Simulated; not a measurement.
# Run, RbHg$_{4}$P$_{3}$

The input, for the program (plane waves, PAW):

```yaml
crystal:
  lattice:
    - [4.506037, 0.009038, -0.014019]
    - [0.009038, 4.505885, -0.011958]
    - [-0.034773, -0.029662, 11.123342]
  atoms:
    - { symbol: Rb, position: [0.96027, 0.072745, 0.495868], spin: 0.125 }
    - { symbol: Hg, position: [0.001679, 0.483589, 0.131659], spin: 0.125 }
    - { symbol: Hg, position: [0.503119, 0.997577, 0.143303], spin: 0.125 }
    - { symbol: Hg, position: [0.969134, 0.455031, 0.813871], spin: 0.125 }
    - { symbol: Hg, position: [0.462416, 0.971693, 0.856806], spin: 0.125 }
    - { symbol: P, position: [0.510932, 0.508637, 0.295964], spin: 0.125 }
    - { symbol: P, position: [0.560797, 0.482906, 0.710984], spin: 0.125 }
    - { symbol: P, position: [0.982169, 0.941422, 0.991294], spin: 0.125 }
kpoints:
  mp_grid: { grid: [4, 4, 2], shift: [0.0, 0.0, 0.0] }
magnetization:
  spin_polarized: true
scf:
  occupations: { method: fermi_dirac, width: 0.0851 }
  lower_state_search: "off"
  max_iter: 200
hamiltonian:
  pseudopotentials: { kind: paw }
  xc: r2scan
basis:
  ecutwfc: 500
  fft_grid_basis: typed
total_charge: 1.0
output:
  forces: true
  stress: true
  eigenvalues: true
  populations: true
  elf: true
  write_potential: true
  volumetric_format: npy
  dos:
    e_range: [-12, 8]
    de: 0.05
    projected: { site_lists: { Hg: [Hg], P: [P], Rb: [Rb] } }
checkpoint:
  read: saved_state
```

Command:

```sh
dft run input.yaml --threads 1 --pin off --max-ram 2560MiB --backend cpu --events-out ev --progress --plain --runs-dir out
```

The saved state is an earlier solution for the same cell, perhaps on another mesh. No atom carries over 0.3 μB, and the net moment is 0.17 μB a cell; the state need not be the lowest.

Parts of the output:

```
SCF iter   1: F=-60872.8426 eV  Δρ=8.97e-4  dr2=4.12e-3  dr2_τ=3.09e-4  dr2_m=2.80e-5  M=0.167 μB ∫|m|=0.367 μB
SCF iter   2: F=-60872.8350 eV  Δρ=7.55e-4  dr2=1.49e-2  dr2_τ=1.77e-4  dr2_m=1.58e-5  M=0.167 μB ∫|m|=0.364 μB  κ⁻¹=1.0e0(r=1)
SCF iter   3: F=-60872.8465 eV  Δρ=5.83e-4  dr2=1.52e-3  dr2_τ=1.40e-4  dr2_m=8.03e-6  M=0.166 μB ∫|m|=0.364 μB  κ⁻¹=3.2e-2(r=2)
SCF iter   4: F=-60872.8476 eV  Δρ=5.06e-4  dr2=2.55e-4  dr2_τ=1.01e-4  dr2_m=4.33e-6  M=0.166 μB ∫|m|=0.365 μB  κ⁻¹=9.2e-4(r=3)
SCF iter   5: F=-60872.8481 eV  Δρ=1.85e-4  dr2=3.70e-5  dr2_τ=1.29e-5  dr2_m=2.37e-6  M=0.166 μB ∫|m|=0.364 μB  κ⁻¹=3.6e-4(r=4)
SCF iter   6: F=-60872.8481 eV  Δρ=5.14e-5  dr2=2.34e-6  dr2_τ=7.77e-7  dr2_m=1.34e-6  M=0.166 μB ∫|m|=0.364 μB  κ⁻¹=5.8e-5(r=5)
SCF iter   7: F=-60872.8481 eV  Δρ=2.34e-5  dr2=3.04e-7  dr2_τ=1.24e-7  dr2_m=7.70e-7  M=0.165 μB ∫|m|=0.364 μB
SCF iter   8: F=-60872.8481 eV  Δρ=8.82e-6  dr2=2.55e-7  dr2_τ=2.33e-8  dr2_m=4.83e-8  M=0.165 μB ∫|m|=0.365 μB  κ⁻¹=1.0e0(r=1)
SCF iter   9: F=-60872.8481 eV  Δρ=7.50e-6  dr2=8.88e-7  dr2_τ=1.09e-8  dr2_m=1.42e-8  M=0.165 μB ∫|m|=0.365 μB  κ⁻¹=3.3e-1(r=2)
SCF iter  10: F=-60872.8481 eV  Δρ=5.09e-6  dr2=9.05e-8  dr2_τ=7.02e-9  dr2_m=8.15e-9  M=0.165 μB ∫|m|=0.365 μB  κ⁻¹=2.1e-2(r=3)
SCF iter  11: F=-60872.8481 eV  Δρ=3.77e-6  dr2=6.52e-8  dr2_τ=3.41e-9  dr2_m=4.53e-9  M=0.165 μB ∫|m|=0.365 μB  κ⁻¹=8.7e-3(r=4)
SCF iter  12: F=-60872.8481 eV  Δρ=1.93e-6  dr2=5.17e-9  dr2_τ=8.94e-10  dr2_m=2.22e-9  M=0.165 μB ∫|m|=0.365 μB  κ⁻¹=1.7e-3(r=5)
SCF iter  13: F=-60872.8481 eV  Δρ=9.30e-7  dr2=1.25e-9  dr2_τ=1.07e-10  dr2_m=1.08e-9  M=0.165 μB ∫|m|=0.366 μB  κ⁻¹=2.2e-4(r=6)
SCF iter  14: F=-60872.8481 eV  Δρ=5.47e-7  dr2=3.59e-10  dr2_τ=2.32e-11  dr2_m=4.94e-10  M=0.165 μB ∫|m|=0.366 μB  κ⁻¹=6.9e-5(r=7)
SCF iter  15: F=-60872.8481 eV  Δρ=3.45e-7  dr2=1.14e-10  dr2_τ=9.06e-12  dr2_m=1.74e-10  M=0.165 μB ∫|m|=0.366 μB  κ⁻¹=1.9e-5(r=8)
SCF iter  16: F=-60872.8481 eV  Δρ=1.79e-7  dr2=3.85e-11  dr2_τ=3.05e-12  dr2_m=4.64e-11  M=0.166 μB ∫|m|=0.367 μB
Magnetization: 0.1655 μB (51.5828 up, 51.4172 down)
Absolute magnetization: 0.3690 μB (∫|ρ↑−ρ↓|, with the PAW one-centre terms)
Spin contamination: 0.0347 ħ² per cell (⟨S²⟩ above its minimum at these occupations)
Per-site moments (μB) at R_I (Å): [(0.0008, 1.4503), (0.0026, 1.0703), (0.0024, 1.1386), (-0.0027, 0.8928), (-0.0020, 1.0902), (0.1576, 1.1504), (-0.0213, 0.8928), (-0.0071, 1.0703)]
Free energy (F): -60872.8481 eV
Harris-Foulkes:  -60872.8481 eV  (|F-HF|=3.06e-10)
Internal energy: -60872.7789 eV  (E = F + TS)
E sigma→0 (E₀):  -60872.8135 eV
Entropy (-TS):   -0.0692 eV (-8.652 meV/atom)
Fermi energy:    7.8081 eV
--- Per-component energies (eV) ---
  E_band       = -2196.3120
  E_kinetic    = 2796.0257
  E_local      = -20579.1747  (includes V_loc(G=0)·N_el)
  E_nonlocal   = 564.7045
  E_hartree    = 9154.1105
  E_xc         = -1118.9066
  E_vxc        = -1486.5291  (∫ρ·V_xc dr)
  E_paw        = -44244.0630  (= ΣΔE_a)
  E_vpaw       = -1896.4805  (= ΣTr[D̂ρ^β])
  E_aug_tail   = 0.0015  (compensation charges beyond the density's cutoff)
  E_vtau       = 96.9196  (kinetic-family band-sum trace: ∫τ·v_τ [+ j·A + Jᵃ·Aᵃ] dr)
  E_ewald      = -7444.4618
  E_core_change = -1.0152  (= ΣΔE_core)
  E_smearing   = -0.0692  (= −TS)
  E_deformation_potential = 13.2332  (in the stress; not in F)
--- Forces (eV/Å), atoms counted from 1 ---
  atom   1  Rb     0.1180    -0.1366    -0.1372
  atom   2  Hg     0.0927    -0.1481     0.6902
  atom   3  Hg    -0.1978     0.1049     1.0939
  atom   4  Hg     3.6597    -0.1673     1.5737
  atom   5  Hg    -0.0781     0.0205    -0.6087
  atom   6  P     -0.0032    -0.0248    -1.5358
  atom   7  P     -3.7144     0.2847    -1.2422
  atom   8  P      0.1232     0.0666     0.1661
--- Stress (GPa, compression-positive) ---
        2.9042      -0.4732       2.9776
       -0.4732      -2.0271      -0.3682
        2.9776      -0.3682      -0.5925
  P = ⅓ Tr σ = 0.0948 GPa (0.948 kbar)
```

Origin: a cell with some sites substituted, so it need not be a known compound. Caveats: the k mesh is coarse if the cell is a metal; atoms or cell far from equilibrium; charged cell with a uniform background.

It took 6.8 min on 1 thread of Arm Neoverse V1 (shared host), peak memory 1.1 GiB, starting from a saved density.
